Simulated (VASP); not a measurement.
Input of a VASP 6.6.1 run:

Contents of INCAR:

```
SYSTEM = MnS2
  PREC = Accurate
  ENCUT = 520
  EDIFF = 1E-6
  ISMEAR = -1
  SIGMA = 0.05
  LREAL = .FALSE.
  LASPH = .TRUE.
  NELM = 100
  ALGO = Normal
  ISIF = 2
  LWAVE = .FALSE.
  LCHARG = .FALSE.
  ISPIN = 2
  MAGMOM = 4 0 0
  LORBIT = 11
  LMAXMIX = 4
  GGA = B5
  ALDAX = 1.0
  AGGAX = 1.0
  AGGAC = 1.0
  ALDAC = 0.0
```

File KPOINTS:

```
regular mesh
0
G
  6 6 6
  0 0 0
```

The input POSCAR:

```
MnS2
1.0
    0.0000000000      2.8521457500      2.8521457500
    2.8521457500      0.0000000000      2.8521457500
    2.8521457500      2.8521457500      0.0000000000
Mn S
1 2
Direct
    0.0000000000      0.0000000000      0.0000000000
    0.2500000000      0.2500000000      0.2500000000
    0.7500000000      0.7500000000      0.7500000000
```

File KPOINTS_OPT:

```
path GXWKGLUWLK,UX
10
line-mode
reciprocal
 0.0000000000  0.0000000000  0.0000000000  G
 0.5000000000  0.0000000000  0.5000000000  X

 0.5000000000  0.0000000000  0.5000000000  X
 0.5000000000  0.2500000000  0.7500000000  W

 0.5000000000  0.2500000000  0.7500000000  W
 0.3750000000  0.3750000000  0.7500000000  K

 0.3750000000  0.3750000000  0.7500000000  K
 0.0000000000  0.0000000000  0.0000000000  G

 0.0000000000  0.0000000000  0.0000000000  G
 0.5000000000  0.5000000000  0.5000000000  L

 0.5000000000  0.5000000000  0.5000000000  L
 0.6250000000  0.2500000000  0.6250000000  U

 0.6250000000  0.2500000000  0.6250000000  U
 0.5000000000  0.2500000000  0.7500000000  W

 0.5000000000  0.2500000000  0.7500000000  W
 0.5000000000  0.5000000000  0.5000000000  L

 0.5000000000  0.5000000000  0.5000000000  L
 0.3750000000  0.3750000000  0.7500000000  K

 0.6250000000  0.2500000000  0.6250000000  U
 0.5000000000  0.0000000000  0.5000000000  X
```

Potentials or basis: VASP PAW PBE potentials, release 64 (Mn_pv, S).

The run is started by

```console
$ cat potpaw_PBE.64/Mn_pv/POTCAR potpaw_PBE.64/S/POTCAR > POTCAR
$ mpirun -np 1 vasp_std > vasp.out
```

Q: What does it give for the site moments?

A: Mn +2.26; S -0.15 μB.

Q: What does it give for the net moment?

A: 1.96 μB per cell.

Caveat: a cell with one magnetic atom can't hold antiferromagnetic order, which such compounds often take.

The BLYP band structure behind this (3 atoms in its input) took 2.5 min of wall time on one MPI rank of Intel Xeon Platinum 8259CL (Skylake/Cascade Lake). The host was shared with other jobs, which can slow a run.
